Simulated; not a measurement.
input.yaml

```yaml
crystal:
  lattice:
    - [2.5016575026, 0.0, 0.0]
    - [0.0, 2.5016575026, 0.0]
    - [0.0, 0.0, 3.5367784247]
  atoms:
    - { symbol: Co, position: [0.0, 0.0, 0.0], spin: 1.619 }
    - { symbol: Co, position: [0.5, 0.5, 0.5], spin: 1.619 }
hamiltonian:
  xc: pbesol
  pseudopotentials:
    kind: paw
    paw:
      Co: "pseudopotentials/Co.paw"
basis:
  ecutwfc: 420
  fft_grid_basis: typed
kpoints:
  mp_grid: { grid: [15, 15, 10], shift: [0, 0, 0] }
magnetization:
  spin_polarized: true
scf:
  occupations: { method: fermi_dirac, width: 0.05 }
  lower_state_search: "off"
output:
  stress: true
```

Output

```
Warning: the record states the generating functional pbe (its physics header spells it `PBE`), which answers neither for hamiltonian.xc's functional nor for the pbesol family's — results may be inconsistent (PPs are generated against a specific XC)
Engine: dft, aarch64-unknown-linux-gnu
Pseudopotentials: kind: paw
Pseudopotential: Co, paw, valence charge 17, recommended cutoff 420 eV (normal) 
Functional definition: PBEsol
  exchange = pbesol_x
  correlation = pbesol_c
Crystal: 2 atoms, lattice volume = 22.134 Å³
Basis set: ecut = 420 eV, 403 PW (Γ)
Bands: 23, of which v1, the nominal top of the filled ones, is band 17 counted from 1 (16 counted from 0)
Symmetry: 32 space group operations
Space group: I4/mmm (ITA 139), of the structure as read, at distance tolerance 2.8e-5 Å
Magnetic group: BNS 139.531 (UNI 1191), of the structure as read, at distance tolerance 2.8e-5 Å
k-points: 216 of 2250
Non-local potential: Co, projectors of the file, l = 0: 3, l = 1: 2, l = 2: 3, l = 3: 1
PAW form: soft (Blöchl's): semilocal exchange-correlation on the pseudo side does not see the compensation charge
PAW frozen core: Co, regenerated for the run's functional, and the local potential with it (the file was generated under x = pbe(κ = 0.804, μ = 0.2195149727645171), c = pbe(β = 0.06672455060314922))
PAW one-centre angular grid: Co, 590 points (default); XC on 64 Gauss nodes
Initial density: superposition of atomic densities (chi_scale 0.1, normalization cell)
Starting moments: Σ|m| = 3.238 μB on 2 of 2 sites
Initial wavefunctions: pseudopotential atomic-orbital guess
Functional: x = pbesol(κ = 0.804, μ = 0.12345679012345678), c = pbesol(β = 0.046)
iter 1 solved again at ethr=1.44e-3 eV; its pass at ethr=3.10e-3 eV (dr2=4.89e-1 eV) is discarded
SCF iter   1: F=—  HF=-10185.831787 eV  |F-HF|=—  |Δ(HF+E_count)|=         —  Δρ=7.41e-2 (↑1.44e-2 ↓7.41e-2)  dr2=4.90e-1  dr2_m=3.60e-1  M=3.202 μB ∫|m|=3.259 μB  β_m=1.00  ethr=1.44e-3  ⟨swp⟩=1.0  Hψ=50360  notcnv=0
SCF iter   2: F=—  HF=-10185.737340 eV  |F-HF|=—  |Δ(HF+E_count)|=   9.44e-2  Δρ=2.25e-2 (↑3.69e-3 ↓2.25e-2)  dr2=6.11e-2  dr2_m=2.80e-2  M=3.220 μB ∫|m|=3.397 μB  β_m=1.00  ethr=1.44e-3  ⟨swp⟩=2.0  Hψ=14224  notcnv=0
SCF iter   3: F=—  HF=-10185.768370 eV  |F-HF|=—  |Δ(HF+E_count)|=   3.10e-2  Δρ=6.99e-3 (↑3.76e-3 ↓6.99e-3)  dr2=5.47e-3  dr2_m=4.27e-3  M=3.242 μB ∫|m|=3.456 μB  β_m=1.00  ethr=1.80e-4  ⟨swp⟩=2.0  Hψ=13890  notcnv=0  defer=23
SCF iter   4: F=—  HF=-10185.818685 eV  |F-HF|=—  |Δ(HF+E_count)|=   5.03e-2  Δρ=4.54e-3 (↑4.54e-3 ↓8.16e-4)  dr2=2.18e-3  dr2_m=1.08e-3  M=3.258 μB ∫|m|=3.489 μB  β_m=1.00  ethr=1.61e-5  ⟨swp⟩=2.0  Hψ=19600  notcnv=0  defer=30
SCF iter   5: F=—  HF=-10185.854531 eV  |F-HF|=—  |Δ(HF+E_count)|=   3.58e-2  Δρ=3.48e-3 (↑3.48e-3 ↓8.66e-4)  dr2=1.04e-3  dr2_m=8.16e-4  M=3.273 μB ∫|m|=3.515 μB  β_m=1.00  ethr=6.42e-6  ⟨swp⟩=2.1  Hψ=14246  notcnv=0  defer=30
SCF iter   6: F=—  HF=-10185.874343 eV  |F-HF|=—  |Δ(HF+E_count)|=   1.98e-2  Δρ=2.69e-3 (↑2.69e-3 ↓7.31e-4)  dr2=6.97e-4  dr2_m=4.51e-4  M=3.284 μB ∫|m|=3.534 μB  β_m=1.00  ethr=3.05e-6  ⟨swp⟩=2.1  Hψ=14961  notcnv=0  defer=30
SCF iter   7: F=—  HF=-10185.885948 eV  |F-HF|=—  |Δ(HF+E_count)|=   1.16e-2  Δρ=2.31e-3 (↑2.31e-3 ↓3.95e-4)  dr2=7.06e-4  dr2_m=2.53e-4  M=3.291 μB ∫|m|=3.548 μB  β_m=0.30  ethr=2.05e-6  ⟨swp⟩=2.0  Hψ=16321  notcnv=0  defer=30
Mixer restart at iter 7: flushing history
spin-set hold released at iteration 7 (site moments contracting): the magnetisation degrees of freedom join the quasi-Newton model from the next iteration; the mixer history was flushed
SCF iter   8: F=—  HF=-10185.893090 eV  |F-HF|=—  |Δ(HF+E_count)|=   7.14e-3  Δρ=1.86e-3 (↑1.86e-3 ↓1.19e-3)  dr2=6.93e-5  dr2_m=4.56e-4  M=3.298 μB ∫|m|=3.558 μB  β_m=0.65  ethr=2.05e-6  ⟨swp⟩=2.2  Hψ=12701  notcnv=0  defer=30
SCF iter   9: F=—  HF=-10185.901849 eV  |F-HF|=—  |Δ(HF+E_count)|=   8.76e-3  Δρ=4.15e-3 (↑4.15e-3 ↓1.77e-3)  dr2=3.99e-3  dr2_m=3.12e-4  M=3.313 μB ∫|m|=3.587 μB  β_m=0.53  ethr=2.04e-7  ⟨swp⟩=3.0  Hψ=22666  notcnv=0  defer=30
SCF iter  10: F=—  HF=-10185.900966 eV  |F-HF|=—  |Δ(HF+E_count)|=   8.83e-4  Δρ=1.96e-3 (↑3.43e-4 ↓1.96e-3)  dr2=3.45e-4  dr2_m=2.57e-4  M=3.318 μB ∫|m|=3.593 μB  β_m=0.65  ethr=2.04e-7  ⟨swp⟩=3.0  Hψ=22369  notcnv=0  defer=30
SCF iter  11: F=—  HF=-10185.900983 eV  |F-HF|=—  |Δ(HF+E_count)|=   1.70e-5  Δρ=3.47e-4 (↑1.39e-4 ↓3.47e-4)  dr2=5.16e-6  dr2_m=1.19e-5  M=3.318 μB ∫|m|=3.596 μB  β_m=0.83  ethr=2.04e-7  ⟨swp⟩=2.2  Hψ=16886  notcnv=0  defer=30
SCF iter  12: F=—  HF=-10185.900987 eV  |F-HF|=—  |Δ(HF+E_count)|=   3.51e-6  Δρ=2.67e-5 (↑2.45e-5 ↓2.67e-5)  dr2=3.81e-9  dr2_m=1.29e-7  M=3.318 μB ∫|m|=3.596 μB  β_m=0.89  ethr=2.94e-10  ⟨swp⟩=3.0  Hψ=38584  notcnv=0
SCF iter  13: F=-10185.900987 eV  HF=-10185.900987 eV  |F-HF|=1.12e-9  |Δ(HF+E_count)|=   6.25e-8  Δρ=5.62e-6 (↑1.98e-6 ↓5.62e-6)  dr2=1.81e-9  dr2_m=1.86e-9  M=3.318 μB ∫|m|=3.597 μB  ethr=1.12e-11  ⟨swp⟩=3.6  Hψ=26658  notcnv=0
SCF 1 converged in 13 iterations: F = -10185.900987 eV  dr2 = 1.81e-9
SCF converged after 13 iterations
Magnetization: 3.3184 μB (18.6592 up, 15.3408 down)
Absolute magnetization: 3.5972 μB (∫|ρ↑−ρ↓|, with the PAW one-centre terms)
Spin contamination: 0.0498 ħ² per cell (⟨S²⟩ above its minimum at these occupations)
Per-site moments (μB) at R_I (Å): [(1.7230500674436104, 1.0317733739525068), (1.7230500674436104, 1.0317733739525068)]
Free energy (F): -10185.900987 eV
Harris-Foulkes:  -10185.900987 eV  (|F-HF|=1.12e-9)
Internal energy: -10185.881575 eV  (E = F + TS)
E sigma→0 (E₀):  -10185.891281 eV
Entropy (-TS):   -0.019411 eV (-9.706 meV/atom)
Fermi energy:    18.177943 eV
--- Per-component energies (eV) ---
  E_band       = -505.045738
  E_kinetic    = 905.828467
  E_local      = -5719.439476  (includes V_loc(G=0)·N_el)
  E_nonlocal   = 911.318397
  E_hartree    = 2389.166283
  E_xc         = -314.864038
  E_vxc        = -408.168883  (∫ρ·V_xc dr)
  E_paw        = -2964.676461  (= ΣΔE_a)
  E_vpaw       = -972.918486  (= ΣTr[D̂ρ^β])
  E_aug_tail   = 0.000119  (compensation charges beyond the density's cutoff)
  E_ewald      = -5393.591705
  E_core_change = 0.376838  (= ΣΔE_core)
  E_smearing   = -0.019411  (= −TS)
  E_closure    = -0.000000  (closes the sum)
  Σ components = -10185.900987   (vs F -10185.900987, Δ=0.00e0)
--- Stress (GPa, compression-positive) ---
      -12.624640      -0.000000       0.000000
       -0.000000     -12.624640      -0.000000
        0.000000      -0.000000     -12.654945
  P = ⅓ Tr σ = -12.6347 GPa (-126.347 kbar)
```

Launched by

```sh
dft run input.yaml --threads 2 --pin off --max-ram 5120MiB --backend cpu --events-out ev --progress --plain --runs-dir out
```

On 2 threads of Arm Neoverse V2 (shared host) this took about 8 s of wall time and 15 s of CPU time.
